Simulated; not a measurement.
# MoS2/WS2: short-period superlattices

Aim: gap, minibands and decay constants of MoS2/WS2 superlattices of several periods. The crystals are MoS2 3R layers and WS2 3R layers, on a common net of side 3.17 Å (+0.0 % and +0.0 % against typed lattice constants near PBE's). Layer spacings come from each crystal relaxed along the normal on that net, and the joins take the mean spacing. The stacks are then relaxed. The first steps treat the bulk crystals alone.

Program: an electronic-structure code. Level of theory: PBE+D3(BJ) DFT, plane waves, PAW files, in the first sound run; inputs show where later runs differ. Results are calculated unless marked as measured.

This is a report of a sequence of runs, with most program output left out.

**1. The starting structure**

It takes space group R3m (No. 160, trigonal). The conventional cell has a = 3.170 Å, b = 3.170 Å, c = 18.400 Å, α = 90.00°, β = 90.00°, γ = 120.00°. Nearest to S lie 3 Mo at 2.40 Å. Nearest to Mo lie 6 S at 2.40 Å. Nearest to S lie 3 Mo at 2.40 Å. Farther neighbours and most contacts between anions are not listed.

As a file:

```cif
data_structure
_symmetry_space_group_name_H-M 'P 1'
_symmetry_Int_Tables_number 1
_cell_length_a 3.1700
_cell_length_b 3.1700
_cell_length_c 18.4000
_cell_angle_alpha 90.000
_cell_angle_beta 90.000
_cell_angle_gamma 120.000
_cell_volume 160.13
loop_
_atom_site_label
_atom_site_type_symbol
_atom_site_fract_x
_atom_site_fract_y
_atom_site_fract_z
_atom_site_occupancy
S1 S 0.33333 0.66667 0.00000 1
Mo2 Mo 0.00000 0.00000 0.08478 1
S3 S 0.33333 0.66667 0.16957 1
S4 S 0.00000 0.00000 0.33333 1
Mo5 Mo 0.66667 0.33333 0.41812 1
S6 S 0.00000 0.00000 0.50290 1
S7 S 0.66667 0.33333 0.66667 1
Mo8 Mo 0.33333 0.66667 0.75145 1
S9 S 0.66667 0.33333 0.83623 1
```

**2. Relaxing along the normal, crystal MoS2 3R layers**

The crystal is held to the common net and relaxed along the normal.

File input.yaml:

```yaml
crystal:
  lattice:
    - [3.17, 0.0, 0.0]
    - [-1.585, 2.74530053, 0.0]
    - [0.0, 0.0, 18.4]
  atoms:
    - { symbol: S, position: [0.3333333333, 0.6666666667, 0.0] }
    - { symbol: Mo, position: [0.0, 0.0, 0.0847826087] }
    - { symbol: S, position: [0.3333333333, 0.6666666667, 0.1695652174] }
    - { symbol: S, position: [0.0, 0.0, 0.3333333333] }
    - { symbol: Mo, position: [0.6666666667, 0.3333333333, 0.418115942] }
    - { symbol: S, position: [0.0, 0.0, 0.5028985507] }
    - { symbol: S, position: [0.6666666667, 0.3333333333, 0.6666666667] }
    - { symbol: Mo, position: [0.3333333333, 0.6666666667, 0.7514492754] }
    - { symbol: S, position: [0.6666666667, 0.3333333333, 0.8362318841] }
kpoints:
  mp_grid: { grid: [8, 8, 2] }
scf:
  occupations: { method: fixed }
  max_iter: 120
hamiltonian:
  xc: pbe
  dispersion: d3bj
output: {}
relax:
  f_tol: 0.01
  max_steps: 40
  cell: { fix: [a, b, angles] }
```

Started as:

```bash
$ dft run input.yaml --threads 4 --pin off --max-ram 8192MiB --backend cpu --events-out ev --progress --plain --runs-dir out
```

It took 11 s on 4 threads of Arm Neoverse V2, shared host; peak memory 0.52 GiB; 40 s of CPU time.

The steps of the relaxation:

| step | energy less that of the first step (eV) | largest force component (eV/Å) | pressure (GPa) | volume (Å³) |
| --- | --- | --- | --- | --- |
| 1 | 0.0000 | 0.0286 | -1.44 | 160.13 |
| 2 | -0.0112 | 0.0700 | -0.92 | 154.19 |
| 3 | -0.0155 | 0.0472 | -0.86 | 156.45 |
| 4 | -0.0159 | 0.0031 | -0.99 | 156.13 |
| 5* | -0.0154 | 0.0031 | -0.99 | 156.13 |

Relaxation steps marked * repeat the geometry before them on a plane-wave basis chosen anew for their cell, so energy and pressure can jump there.

The run keeps the 18 symmetry operations that it works with, so distortions that break them were not tested.

| conventional cell, symmetrised | before | after | change |
| --- | --- | --- | --- |
| a (Å) | 3.170 | 3.170 | +0.0 % |
| b (Å) | 3.170 | 3.170 | +0.0 % |
| c (Å) | 18.400 | 17.940 | -2.5 % |
| volume (Å³/atom) | 17.79 | 17.35 | -2.5 % |

The atoms that moved most (Å, as changes of fractional coordinates times the final cell):

| atom | dx | dy | dz | length |
| --- | --- | --- | --- | --- |
| S3 | 0.000 | 0.000 | 0.037 | 0.037 |
| S9 | 0.000 | 0.000 | 0.037 | 0.037 |
| S6 | 0.000 | 0.000 | 0.037 | 0.037 |
| S1 | 0.000 | 0.000 | -0.037 | 0.037 |
| S4 | 0.000 | 0.000 | -0.037 | 0.037 |
| S7 | 0.000 | 0.000 | -0.037 | 0.037 |

This step gave:

```yaml
free_energy: -20292.1432 eV
fermi_energy: 11.55 eV
pressure: -0.9854 GPa
```

The relaxation ends with a largest force component of 0.0031 eV/Å.

**3. Band edges, crystal MoS2 3R layers**

This step: PBE DFT, plane waves, PAW files.

The band edges of this cell are searched, off the mesh as well.

File input.yaml:

```yaml
crystal:
  lattice:
    - [3.17, 0.0, 0.0]
    - [-1.585, 2.74530053, 0.0]
    - [0.0, 0.0, 17.9402085165]
  atoms:
    - { symbol: S, position: [0.3333333333, 0.6666666667, -0.0020356768] }
    - { symbol: Mo, position: [0.0, 0.0, 0.0847506502] }
    - { symbol: S, position: [0.3333333333, 0.6666666667, 0.1716328527] }
    - { symbol: S, position: [0.0, 0.0, 0.3312976565] }
    - { symbol: Mo, position: [0.6666666667, 0.3333333333, 0.4180839835] }
    - { symbol: S, position: [0.0, 0.0, 0.504966186] }
    - { symbol: S, position: [0.6666666667, 0.3333333333, 0.6646309899] }
    - { symbol: Mo, position: [0.3333333333, 0.6666666667, 0.7514173169] }
    - { symbol: S, position: [0.6666666667, 0.3333333333, 0.8382995194] }
kpoints:
  mp_grid: { grid: [12, 12, 2] }
  band_path: { path: [VBM, CBM], npoints: 24 }
scf:
  occupations: { method: fixed }
  max_iter: 120
hamiltonian:
  xc: pbe
output:
  eigenvalues: true
checkpoint:
  write: MoS2.run
  compress: false
  write_wavefunctions: false
```

Elapsed: 24 s, on 4 threads; peak memory 0.54 GiB.

Numbers from this step:

```
free energy         : -20288.2128 eV
gap on the k-mesh   : 0.7754 eV
gap on path         : 0.7499 eV, by band count; negative where bands overlap
edge places on path : 0, 0.7486 1/A along the path
```

The electronic bands at the labelled points (eV, zero at the Fermi level (highest filled level under fixed occupations); v1 is the highest filled band, c1 the lowest empty one):

| point | v4 | v3 | v2 | v1 | c1 | c2 | c3 | c4 |
| --- | --- | --- | --- | --- | --- | --- | --- | --- |
| VBM | -2.18 | -0.49 | -0.49 | 0.00 | 1.88 | 1.88 | 1.88 | 1.88 |
| halfway | -1.49 | -1.00 | -0.85 | -0.80 | 1.40 | 1.52 | 1.59 | 1.72 |
| CBM | -1.82 | -1.68 | -1.68 | -1.61 | 0.75 | 1.29 | 1.29 | 1.65 |

The searched edges give 0.750 eV, under the 0.775 eV of the mesh, which misses an edge.

**4. Relaxing along the normal, crystal WS2 3R layers**

This step: PBE+D3(BJ) DFT, plane waves, PAW files.

System of this step: WS2. Symmetry: R3m, No. 160, trigonal system. Conventional cell: a = 3.170 Å, b = 3.170 Å, c = 18.500 Å, α = 90.00°, β = 90.00°, γ = 120.00°. Nearest to S lie 3 W at 2.41 Å. Nearest to W lie 6 S at 2.41 Å. Nearest to S lie 3 W at 2.41 Å. Farther neighbours and most contacts between anions are not listed.

File input.yaml:

```yaml
crystal:
  lattice:
    - [3.17, 0.0, 0.0]
    - [-1.585, 2.74530053, 0.0]
    - [0.0, 0.0, 18.5]
  atoms:
    - { symbol: S, position: [0.3333333333, 0.6666666667, 0.0] }
    - { symbol: W, position: [0.0, 0.0, 0.0848648649] }
    - { symbol: S, position: [0.3333333333, 0.6666666667, 0.1697297297] }
    - { symbol: S, position: [0.0, 0.0, 0.3333333333] }
    - { symbol: W, position: [0.6666666667, 0.3333333333, 0.4181981982] }
    - { symbol: S, position: [0.0, 0.0, 0.5030630631] }
    - { symbol: S, position: [0.6666666667, 0.3333333333, 0.6666666667] }
    - { symbol: W, position: [0.3333333333, 0.6666666667, 0.7515315315] }
    - { symbol: S, position: [0.6666666667, 0.3333333333, 0.8363963964] }
kpoints:
  mp_grid: { grid: [8, 8, 2] }
scf:
  occupations: { method: fixed }
  max_iter: 120
hamiltonian:
  xc: pbe
  dispersion: d3bj
output: {}
relax:
  f_tol: 0.01
  max_steps: 40
  cell: { fix: [a, b, angles] }
```

It took 11 s on 4 threads; peak memory 0.52 GiB.

Relaxation path:

| step | energy less that of the first step (eV) | largest force component (eV/Å) | pressure (GPa) | volume (Å³) |
| --- | --- | --- | --- | --- |
| 1 | 0.0000 | 0.0275 | -1.20 | 161.00 |
| 2 | -0.0078 | 0.0734 | -0.71 | 155.29 |
| 3 | -0.0132 | 0.0536 | -0.62 | 157.73 |
| 4 | -0.0137 | 0.0036 | -0.79 | 157.43 |
| 5* | -0.0131 | 0.0036 | -0.79 | 157.43 |

Relaxation steps marked * repeat the geometry before them on a plane-wave basis chosen anew for their cell, so energy and pressure can jump there.

The run keeps the 18 symmetry operations that it works with, so distortions that break them were not tested.

| conventional cell, symmetrised | before | after | change |
| --- | --- | --- | --- |
| a (Å) | 3.170 | 3.170 | +0.0 % |
| b (Å) | 3.170 | 3.170 | +0.0 % |
| c (Å) | 18.500 | 18.090 | -2.2 % |
| volume (Å³/atom) | 17.89 | 17.49 | -2.2 % |

The atoms that moved most (Å, as changes of fractional coordinates times the final cell):

| atom | dx | dy | dz | length |
| --- | --- | --- | --- | --- |
| S3 | 0.000 | 0.000 | 0.033 | 0.033 |
| S6 | 0.000 | 0.000 | 0.033 | 0.033 |
| S9 | 0.000 | 0.000 | 0.033 | 0.033 |
| S7 | 0.000 | 0.000 | -0.033 | 0.033 |
| S4 | 0.000 | 0.000 | -0.033 | 0.033 |
| S1 | 0.000 | 0.000 | -0.033 | 0.033 |

This step gave:

```yaml
free_energy: -36577.9712 eV
fermi_energy: 12.11 eV
pressure: -0.7860 GPa
```

The relaxation ends with a largest force component of 0.0036 eV/Å.

**5. The bulk crystal and its band edges, crystal WS2 3R layers**

This step: PBE DFT, plane waves, PAW files.

The band edges of the next crystal.

File input.yaml:

```yaml
crystal:
  lattice:
    - [3.17, 0.0, 0.0]
    - [-1.585, 2.74530053, 0.0]
    - [0.0, 0.0, 18.0899435493]
  atoms:
    - { symbol: S, position: [0.3333333333, 0.6666666667, -0.0018037482] }
    - { symbol: W, position: [0.0, 0.0, 0.0848378629] }
    - { symbol: S, position: [0.3333333333, 0.6666666667, 0.1715604799] }
    - { symbol: S, position: [0.0, 0.0, 0.3315295851] }
    - { symbol: W, position: [0.6666666667, 0.3333333333, 0.4181711963] }
    - { symbol: S, position: [0.0, 0.0, 0.5048938132] }
    - { symbol: S, position: [0.6666666667, 0.3333333333, 0.6648629185] }
    - { symbol: W, position: [0.3333333333, 0.6666666667, 0.7515045296] }
    - { symbol: S, position: [0.6666666667, 0.3333333333, 0.8382271465] }
kpoints:
  mp_grid: { grid: [12, 12, 2] }
  band_path: { path: [VBM, CBM], npoints: 24 }
scf:
  occupations: { method: fixed }
  max_iter: 120
hamiltonian:
  xc: pbe
output:
  eigenvalues: true
checkpoint:
  write: WS2.run
  compress: false
  write_wavefunctions: false
```

Wall time 27 s (4 threads); peak memory 0.54 GiB.

Numbers from this step:

```
free energy         : -36574.0659 eV
gap on the k-mesh   : 0.9105 eV
gap on path         : 0.8970 eV, by band count; negative where bands overlap
edge places on path : 0, 0.7280 1/A along the path
```

The electronic bands at the labelled points (eV, zero at the Fermi level (highest filled level under fixed occupations); v1 is the highest filled band, c1 the lowest empty one):

| point | v4 | v3 | v2 | v1 | c1 | c2 | c3 | c4 |
| --- | --- | --- | --- | --- | --- | --- | --- | --- |
| VBM | -2.37 | -0.58 | -0.57 | 0.00 | 2.07 | 2.07 | 2.07 | 2.07 |
| halfway | -1.63 | -1.13 | -0.87 | -0.79 | 1.52 | 1.72 | 1.80 | 1.94 |
| CBM | -1.97 | -1.69 | -1.69 | -1.62 | 0.90 | 1.48 | 1.48 | 2.05 |

The searched edges give 0.897 eV, against 0.911 eV on the mesh.

**6. Relaxing the interfaces, stack MoS2 6 / WS2 6, atomic layers of each crystal 6×6**

This step: PBE+D3(BJ) DFT, plane waves, PAW files.

System of this step: MoS2 (6) / WS2 (6). The cell holds 12 atoms: 8 S, 2 Mo and 2 W. Cell: a = 3.170 Å, b = 3.170 Å, c = 24.090 Å, α = 86.2°, β = 93.8°, γ = 120.0°. Regions: 0: MoS2, 6 atoms (4 S and 2 Mo); 1: WS2, 6 atoms (4 S and 2 W). The structure's axis is c.

The stack is relaxed at a fixed cell, since the spacings at the joins were only estimated. The total length stays as laid.

File input.yaml:

```yaml
crystal:
  lattice:
    - [3.17, 0.0, 0.0]
    - [-1.585, 2.74530053, 0.0]
    - [-1.585, 0.9151001767, 24.0201013772]
  atoms:
    - { symbol: S, position: [0.3333333333, 0.6666666667, 0.0] }
    - { symbol: Mo, position: [0.0216064145, -0.0216064145, 0.0648192436] }
    - { symbol: S, position: [0.3765700317, 0.6234299683, 0.129710095] }
    - { symbol: S, position: [0.0829870145, -0.0829870145, 0.2489610436] }
    - { symbol: Mo, position: [0.7712600957, 0.2287399043, 0.3137802872] }
    - { symbol: S, position: [0.1262237129, -0.1262237129, 0.3786711386] }
    - { symbol: S, position: [0.8328447762, 0.1671552238, 0.4985343287] }
    - { symbol: W, position: [0.5212618626, 0.4787381374, 0.5637855877] }
    - { symbol: S, position: [0.8763659511, 0.1236340489, 0.6290978534] }
    - { symbol: S, position: [0.5831910951, 0.4168089049, 0.7495732852] }
    - { symbol: W, position: [0.2716081814, -0.2716081814, 0.8148245441] }
    - { symbol: S, position: [0.62671227, 0.37328773, 0.8801368099] }
kpoints:
  mp_grid: { grid: [12, 12, 2] }
scf:
  occupations: { method: fixed }
  max_iter: 120
hamiltonian:
  xc: pbe
  dispersion: d3bj
output:
  eigenvalues: false
  forces: true
relax:
  f_tol: 0.02
  max_steps: 40
```

It took 29 s on 4 threads; peak memory 1.1 GiB.

No atom moved by 0.005 Å in the relaxation.

This step gave:

| Item | Value |
| --- | --- |
| free energy | -37913.4094 eV |
| Fermi energy | 11.84 eV |

The largest force component on a free atom ends at 0.0051 eV/Å.

**7. Band edges of the superlattice, atomic layers of each crystal 6×6**

This step: PBE DFT, plane waves, PAW files.

The band edges of this cell are searched, off the mesh as well. The next step's energy window follows from its gap.

input.yaml, as its differences from that of step 6:

```diff
@@ -20,2 +20,3 @@
   mp_grid: { grid: [12, 12, 2] }
+  band_path: { path: [VBM, CBM], npoints: 24 }
 scf:
@@ -25,8 +26,7 @@
   xc: pbe
-  dispersion: d3bj
 output:
-  eigenvalues: false
-  forces: true
-relax:
-  f_tol: 0.02
-  max_steps: 40
+  eigenvalues: true
+  write_potential: true
+  write_density: true
+  volumetric_format: npy
+  elf: true
```

It took 2.2 min on 4 threads; peak memory 1.2 GiB.

Numbers from this step:

```
free energy         : -37908.1854 eV
gap on the k-mesh   : 0.7847 eV
gap on path         : 0.7760 eV, by band count; negative where bands overlap
edge places on path : 0, 0.7226 1/A along the path
```

Electronic bands along the path, in eV, zero at the Fermi level (highest filled level under fixed occupations); v1 is the highest filled band, c1 the lowest empty one:

| point | v4 | v3 | v2 | v1 | c1 | c2 | c3 | c4 |
| --- | --- | --- | --- | --- | --- | --- | --- | --- |
| VBM | -1.24 | -0.31 | -0.30 | 0.00 | 1.82 | 1.82 | 1.88 | 1.88 |
| halfway | -1.22 | -0.90 | -0.88 | -0.79 | 1.37 | 1.52 | 1.56 | 1.67 |
| CBM | -1.76 | -1.71 | -1.64 | -1.58 | 0.78 | 1.16 | 1.23 | 1.47 |

ELF in the ca plane at fractional y = 0.167, with atoms of Mo and S within 0.2 Å of it. It is the smooth field of the valence electrons, not physical close to the nuclei.

Ten even steps from '0' (0.02) to '9' (0.93), each cell a mean:
```
14665357753331005995157423750299710001124432
00122376674110006994157423774699501344433335
00122377773221003998787312688886114788752237
02455346633665301578874222256541037988862137
37888622236888720023321243112100048999852137
58988742257888840001221243135542026888753235
69988742247888620257774222488887202455433433
48888623324675301798887313786699600001124431
```
Columns run along c (16.0 Å, from fractional 0.20 to 0.86 of the cell), rows up along a (3.2 Å). Atoms in or near the plane, at fractional coordinates: Mo at (0.31, 0.77), S at (0.50, 0.83), S at (0.63, 0.88).

Electrostatic potential energy in the ca plane at fractional y = 0.167, with atoms of Mo and S within 0.2 Å of it. With pseudopotentials it is smooth inside the atoms' cores, unlike the true potential.

Values in eV, 5 rows by 16 columns, each cell a mean:
```
 15   9 -25 -20  13  16  -3 -23   5   1 -23   2  15  14  13  12
 16  10 -29 -21  12  16   3 -18   6   5  -9  11  14   4   9   9
 14   8  -8  -1   8  14  14   9  -1  -1  12  15  11 -11   5   6
  8  -7  10   9  -2  13  15  12  -2   0  10  15  13   3  10  10
  9  -2   2   3   7  15  10  -8   6   4 -18   7  15  14  13  13
```
Columns run along c (16.0 Å, from fractional 0.20 to 0.86 of the cell; values clipped at the 3rd and 97th percentile), rows up along a (3.2 Å). Atoms in or near the plane, at fractional coordinates: Mo at (0.31, 0.77), S at (0.50, 0.83), S at (0.63, 0.88).

Valence density in the ca plane at fractional y = 0.167, with atoms of Mo and S within 0.2 Å of it. It is the smooth field of the valence electrons, not physical close to the nuclei.

Ten steps, logarithmic in the rise over the least value, from '0' (0.0 e/Å³) to '9' (6.2 e/Å³), each cell a mean:
```
12334578975321102465565434564565200011222322
00123699996321002465465434566664201223333333
00123689985321101356665434455543112345443344
01234568764433211234544455444321013556544445
13455444444554310112334566432210013556544345
24555543344554310012234565433321012455443334
24555543344554310134444444455543111233333333
23455445554443211355665434566664200111222222
```
Columns run along c (16.0 Å, from fractional 0.20 to 0.86 of the cell), rows up along a (3.2 Å). Atoms in or near the plane, at fractional coordinates: Mo at (0.31, 0.77), S at (0.50, 0.83), S at (0.63, 0.88).

The searched edges give 0.776 eV, against 0.785 eV on the mesh.

[end of part 1 of 2]

[Logs are printed without paths, hosts, clocks, repeated set-up lines and the standing remarks that a program may print on its own settings, such as how far it seeks lower states.]

[Hosts, paths, dates, database ids (printed as entryN), source tags and the programs' standing remarks are cut or masked in the printed files.]
